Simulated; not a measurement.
An input:

```yaml
crystal:
  lattice:
    - [4.4297990565, 0.0, 0.0]
    - [-2.2148995283, 3.8363185166, 0.0]
    - [0.0, 0.0, 2.7824739336]
  atoms:
    - { symbol: Os, position: [1.0, 0.0, 1.0] }
    - { symbol: Os, position: [0.3333333333, 0.6666666667, 0.5] }
    - { symbol: Os, position: [0.6666666667, 0.3333333333, 0.5] }
hamiltonian:
  xc: lda
  pseudopotentials:
    kind: paw
    paw:
      Os: "pseudopotentials/Os.paw"
basis:
  ecutwfc: 420
  fft_grid_basis: typed
kpoints:
  mp_grid: { grid: [10, 10, 13], shift: [0, 0, 0] }
magnetization:
  spin_polarized: false
scf:
  occupations: { method: fermi_dirac, width: 0.1 }
  lower_state_search: "off"
output:
  stress: true
```

and its output:

```
Warning: the record states the generating functional pbe (its physics header spells it `PBE`), which answers neither for hamiltonian.xc's functional nor for the lda family's — results may be inconsistent (PPs are generated against a specific XC)
Engine: dft, aarch64-unknown-linux-gnu
Pseudopotentials: kind: paw
Pseudopotential: Os, paw, valence charge 16, recommended cutoff 420 eV (normal) 
Functional definition: SPW92
  exchange = slater_x
  correlation = pw_c
Crystal: 3 atoms, lattice volume = 47.286 Å³
Basis set: ecut = 420 eV, 939 PW (Γ)
Bands: 29, of which v1, the nominal top of the filled ones, is band 24 counted from 1 (23 counted from 0)
Symmetry: 24 space group operations
Space group: P6/mmm (ITA 191), of the structure as read, at distance tolerance 3.6e-5 Å
k-points: 98 of 1300
Non-local potential: Os, projectors of the file, l = 0: 3, l = 1: 2, l = 2: 2, l = 3: 1
PAW form: soft (Blöchl's): semilocal exchange-correlation on the pseudo side does not see the compensation charge
PAW frozen core: Os, regenerated for the run's functional, and the local potential with it (the file was generated under x = pbe(κ = 0.804, μ = 0.2195149727645171), c = pbe(β = 0.06672455060314922))
PAW one-centre angular grid: Os, 590 points (default); XC on 64 Gauss nodes
Initial density: superposition of atomic densities (neutral atoms: chi_scale 0, normalization atom), corrected by the library's trained network
Initial wavefunctions: pseudopotential atomic-orbital guess
Functional: x = slater, c = lda
SCF iter   1: F=—  HF=-33353.738913 eV  |F-HF|=—  |Δ(HF+E_count)|=         —  Δρ=1.20e-2  dr2=2.89e-2  ethr=1.77e-3  ⟨swp⟩=4.7  Hψ=9603  notcnv=0
SCF iter   2: F=—  HF=-33353.735625 eV  |F-HF|=—  |Δ(HF+E_count)|=   3.29e-3  Δρ=6.50e-3  dr2=1.03e-2  ethr=6.02e-5  ⟨swp⟩=1.0  Hψ=3627  notcnv=0
SCF iter   3: F=—  HF=-33353.734179 eV  |F-HF|=—  |Δ(HF+E_count)|=   1.45e-3  Δρ=4.11e-4  dr2=9.82e-5  ethr=2.14e-5  ⟨swp⟩=2.4  Hψ=4533  notcnv=0
SCF iter   4: F=—  HF=-33353.734177 eV  |F-HF|=—  |Δ(HF+E_count)|=   1.74e-6  Δρ=1.11e-4  dr2=5.93e-6  ethr=2.04e-7  ⟨swp⟩=2.4  Hψ=4383  notcnv=0
SCF iter   5: F=—  HF=-33353.734175 eV  |F-HF|=—  |Δ(HF+E_count)|=   2.26e-6  Δρ=2.38e-5  dr2=1.31e-7  ethr=1.24e-8  ⟨swp⟩=2.3  Hψ=4891  notcnv=0
SCF iter   6: F=-33353.734175 eV  HF=-33353.734175 eV  |F-HF|=3.57e-9  |Δ(HF+E_count)|=   3.00e-9  Δρ=4.15e-6  dr2=5.37e-9  ethr=2.08e-10  ⟨swp⟩=3.9  Hψ=8400  notcnv=0
SCF 1 converged in 6 iterations: F = -33353.734175 eV  dr2 = 5.37e-9
SCF converged after 6 iterations
Free energy (F): -33353.734175 eV
Harris-Foulkes:  -33353.734175 eV  (|F-HF|=3.57e-9)
Internal energy: -33353.647156 eV  (E = F + TS)
E sigma→0 (E₀):  -33353.690665 eV
Entropy (-TS):   -0.087019 eV (-29.006 meV/atom)
Fermi energy:    22.299756 eV
--- Per-component energies (eV) ---
  E_band       = -361.519936
  E_kinetic    = 1676.218730
  E_local      = -2751.312456  (includes V_loc(G=0)·N_el)
  E_nonlocal   = 13.177885
  E_hartree    = 1095.236307
  E_xc         = -790.281137
  E_vxc        = -845.227453  (∫ρ·V_xc dr)
  E_paw        = -26241.098962  (= ΣΔE_a)
  E_vpaw       = -644.846552  (= ΣTr[D̂ρ^β])
  E_aug_tail   = -0.000187  (compensation charges beyond the density's cutoff)
  E_ewald      = -6356.675538
  E_core_change = 1.088202  (= ΣΔE_core)
  E_smearing   = -0.087019  (= −TS)
  E_closure    = 0.000000  (closes the sum)
  Σ components = -33353.734175   (vs F -33353.734175, Δ=0.00e0)
--- Stress (GPa, compression-positive) ---
      -38.203711      -0.000000       0.000000
       -0.000000     -38.203711       0.000000
        0.000000       0.000000     -32.380357
  P = ⅓ Tr σ = -36.2626 GPa (-362.626 kbar)
```

Run time: the run behind this (3 atoms in its input) needed 2.8 s of wall time on 2 threads of Arm Neoverse V2. The host was shared, and the program was a development build.
